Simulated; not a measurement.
**RbCl (CsCl-type structure)**

The computed numbers are results of PBEsol, scalar-relativistic (no spin polarisation) in a plane-wave PAW code at 420 eV, 8×8×8 k-mesh, Gaussian smearing of 0.05 eV. The datasets are the program's generated set soft_2.

```cif
data_structure
_symmetry_space_group_name_H-M 'P 1'
_symmetry_Int_Tables_number 1
_cell_length_a 3.8854
_cell_length_b 3.8854
_cell_length_c 3.8854
_cell_angle_alpha 90.000
_cell_angle_beta 90.000
_cell_angle_gamma 90.000
_cell_volume 58.65
loop_
_atom_site_label
_atom_site_type_symbol
_atom_site_fract_x
_atom_site_fract_y
_atom_site_fract_z
_atom_site_occupancy
Rb1 Rb 0.00000 0.00000 0.00000 1
Cl1 Cl 0.50000 0.50000 0.50000 1
```

The compound is reported in the structure type of the start.

Cell and atoms are those of this level's equilibrium.

Path: Γ–X–M–Γ–R–X | R–M, with Γ = (0.000, 0.000, 0.000), X = (0.000, 0.500, 0.000), M = (0.500, 0.500, 0.000), R = (0.500, 0.500, 0.500) in reciprocal vectors of the calculation's cell.

**Question.** Is it a metal or an insulator, and if it has a gap, where are the band edges on this path?

**Answer.** An insulator with a gap of 4.95 eV on the path, the valence band topping at M and the conduction band bottoming at Γ; the smallest direct gap is 5.03 eV.

Bands as a text map, energy in eV from the Fermi level (dashes), each leg drawn with the same width:
```
  2.86 |  *                 * *                      
  2.57 |**                   *                       
  2.29 |                                             
  2.00 |                                             
  1.71 |                                             
  1.43 |                                             
  1.14 |                                             
  0.86 |                                             
  0.57 |                                             
  0.29 |                                             
  0.00 |---------------------------------------------
 -0.29 |                                             
 -0.57 |                                             
 -0.86 |                                             
 -1.14 |                                             
 -1.43 |                                             
 -1.71 |                                             
 -2.00 |                                             
 -2.29 |                                             
 -2.57 |***********************           **      ***
 -2.86 |  *     ***       *** **        ***      *   
 -3.14 |   *       **   ** *   ***     **       *    
 -3.43 |            *******      **   **       * ****
 -3.71 |    *     **               ******   *****    
 -4.00 |     *****                       ***         
 -4.29 |                                             
 -4.57 |                                             
 -4.86 |                                             
        Γ      X      M      Γ      R      XR       M
```

Formal charges Rb⁺, Cl⁻ balance and leave closed shells on every ion, so a band insulator is expected, and the gap is 4.95 eV.

Within 0.6 eV of the edges the projected states are 99 % Cl 3p at the top of the valence band and 77 % Rb 5s at the bottom of the conduction band. The lowest excitation takes an electron from Cl back to Rb, as in ionic insulators.

Semilocal functionals underestimate band gaps, commonly by a third or more.

Timing: the PBEsol single point behind this (2 atoms in its input) took 2.4 s on 4 threads (processor not recorded). The program was a development build.
